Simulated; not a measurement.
Runs of the program on TiS. The structure is hexagonal, space group P-6m2 (No. 187). The conventional cell has a = 3.609 Å, b = 3.609 Å, c = 3.522 Å, α = 90.00°, β = 90.00°, γ = 120.00°. Ti (site symmetry -6m2) has 6 S at 2.73 Å as nearest neighbours. S (site symmetry -6m2) has 6 Ti at 2.73 Å as nearest neighbours. The cell comes from a database or a generator and needn't be the stable form of this composition.

```tsv
task	level	cell	points for each segment of the path	gap on the mesh (eV)	pressure (GPa)	relaxed volume (Å³/atom)
single point	PBEsol0	as given	-	none	(b)	-
band structure	HSE03	as given	4	none	-24.5	-
relaxation of cell and atoms	HSE06	relaxed	-	none	0.0	14.51
relaxation of cell and atoms	PBE0	relaxed	-	none	0.0	14.48
single point	PBE0	as given	-	none	(a)	-
relaxation of cell and atoms	PBEsol0	relaxed	-	none	0.0	14.13
relaxation of cell and atoms	B3LYP	relaxed	-	none	0.0	(c)
band structure	HSEsol	as given	4	none	-27.4	-
band structure	HSE06	as given	4	none	-24.9	-
relaxation of cell and atoms	HSE03	relaxed	-	none	0.0	(d)
single point	B3LYP	as given	-	none	-20.4	-
```

Alike in all rows: potentials or basis built-in PAW; no spin polarisation; k mesh 5 × 5 × 4; cutoff (eV) 420; smearing fermi-dirac 0.05 eV; the mesh is coarse, so values aren't converged.

**Question.** Fill in the values left out.

**Answer.** (a) -25.2; (b) -27.6; (c) 15.22; (d) 14.54.

Caveats: all runs use coarse meshes; the PAW data sets come from PBE, with cores solved anew for the run's functional, which leaves a small shift of forces and pressure; so large a pressure means that the cell lies far from this level's equilibrium, or that cutoff or potentials fall short (some runs); the thresholds are loose for stress (some runs); the volume moved by over 15 % (some runs); the plane-wave basis is chosen anew once the cell has moved, so the energies of steps on either side of that aren't comparable (some runs).

A gap of «none» marks a metal or a gap under the smearing width.

Timing: 11 timed runs behind this (inputs of 2 atoms) needed 14 s to 2 min of wall time each (median 41 s), on 2 threads of AMD EPYC 7R13 (Zen 3) or Intel Xeon Platinum 8375C (Ice Lake), plus one NVIDIA H100 GPU for 9 of the runs. For example: PBEsol0 single point, 14 s on one NVIDIA H100 GPU, with 2 threads; HSE03 band structure, 34 s on one NVIDIA H100 GPU, with 2 threads; HSE06 cell relaxation, 83 s on one NVIDIA H100 GPU, with 2 threads; PBE0 cell relaxation, 2 min on 2 threads. Each time covers all that its run computed. The hosts were shared, and the program was a development build.
